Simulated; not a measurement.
MgSe: band structure with BLYP

MgSe:

```
CELL_PARAMETERS angstrom
4.49026 0.00000 0.00000
-2.24513 3.88868 0.00000
0.00000 0.00000 2.75881
ATOMIC_POSITIONS crystal
Mg 0.00000 0.00000 0.00000
Se 0.66667 0.33333 0.50000
```

The cell was built by a generator and needn't be a form met in nature.

```
Program                             : unnamed code
Task                                : band structure
Functional                          : BLYP
Potentials or basis                 : built-in PAW
Cutoff                              : 420 eV (not typed: the program's choice for these potentials)
k mesh                              : 7 × 7 × 10
Occupations                         : fermi-dirac, width 0.05 eV
Spin                                : no spin polarisation
Path                                : [["G", "M", "K", "G", "A", "L", "H", "A"], ["L", "M"], ["K", "H"]]
Points for each segment of the path : 14
```

| Quantity | Value |
| --- | --- |
| Pressure | 5.2 GPa |
| Band gap on the k mesh | none (metal or under the smearing width) |

Stress tensor (GPa, compression positive):
```
 0.42  0.00  0.00
 0.00  0.42  0.00
 0.00  0.00 14.63
```

Levels at the corners of the path, in eV from the Fermi level:
```csv
point,band 11,band 12,band 13,band 14,band 15,band 16
Γ,-4.35,-4.35,-2.59,2.14,2.30,2.30
M,-6.87,-4.85,-0.79,2.26,4.06,6.26
K,-6.68,-5.70,1.25,2.27,3.32,3.59
Γ,-4.35,-4.35,-2.59,2.14,2.30,2.30
A,-7.11,-2.04,-2.04,1.06,3.46,4.68
L,-6.73,-3.88,-2.43,0.56,2.62,3.59
H,-6.69,-3.73,-3.02,0.84,1.94,3.71
A,-7.11,-2.04,-2.04,1.06,3.46,4.68
L,-6.73,-3.88,-2.43,0.56,2.62,3.59
M,-6.87,-4.85,-0.79,2.26,4.06,6.26
K,-6.68,-5.70,1.25,2.27,3.32,3.59
H,-6.69,-3.73,-3.02,0.84,1.94,3.71
```

Wall time 4.9 s on 2 threads of Arm Neoverse V2, with other jobs on the host, peak memory 0.33 GiB.

Caveat: the PAW data sets come from PBE, with cores solved anew for the run's functional, which leaves a small shift of forces and pressure.
